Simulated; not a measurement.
Is this Mg₅NiS₆ structure a true minimum?

The structure comes from a generated guess, relaxed at this level; another structure or a mixture of phases may lie lower.

The calculation used DFT PBE, scalar-relativistic, plane waves, PAW. Cutoff 420 eV; k points 6×6×6 on the computed 12-atom cell (Γ-centred); Gaussian smearing, width 0.02 eV; collinear spin from starting moments 0.0 0.0 0.0 0.0 0.0 1.5 0.0 0.0 0.0 0.0 0.0 0.0 μB.

The cell below (12 atoms, space group P-31m (No. 162)) is relaxed within its symmetry.

```
CELL_PARAMETERS angstrom
6.28623 0.00000 0.00000
-3.14311 5.44403 0.00000
0.00000 0.00000 6.08412
ATOMIC_POSITIONS crystal
Mg 0.33333 0.66667 0.00000
Mg 0.00000 0.00000 0.00000
Mg 0.66667 0.33333 0.00000
Mg 0.33333 0.66667 0.50000
Mg 0.66667 0.33333 0.50000
Ni 0.00000 0.00000 0.50000
S 0.32638 0.00000 0.25665
S 0.00000 0.32638 0.25665
S 0.67362 0.67362 0.25665
S 0.67362 0.00000 0.74335
S 0.32638 0.32638 0.74335
S 0.00000 0.67362 0.74335
```

For the test it was strained at random (σ = 1.5 % a component), the atoms were moved at random (σ = 0.05 Å), and all was relaxed again on a coarse 2×3×3 mesh (in the run’s order of axes) with 0.10 eV smearing, with no symmetry imposed.

No Hubbard U is applied to the 3d shell of Ni. Another magnetic order may lie lower.

Question: What happens?

Answer: It returns, within 1 meV/atom of the unmoved cell on that mesh and with the same symmetry when read at 0.1 Å. So it is stable against the distortions that fit this cell and that this random move excites. Modes that don't fit the cell aren't tested. Another cell of Mg5NiS6 relaxed alike but without spin, in P4/mmm, lies 22 meV/atom lower, so this cell isn't the stable form at this level.

Wall time of the runs with 12 atoms in the input, where recorded: PBE single point, 18 s; PBE cell relaxation (3 runs), 2.7 to 3.6 min each. They ran on one thread of Arm Neoverse V2. Launch command: `dft run input.yaml --threads 1 --pin off --max-ram 2560MiB --backend cpu --events-out ev --progress --plain --runs-dir out`. The times give a sense of scale, and aren't a controlled comparison. The hosts were shared, and the program was a development build.
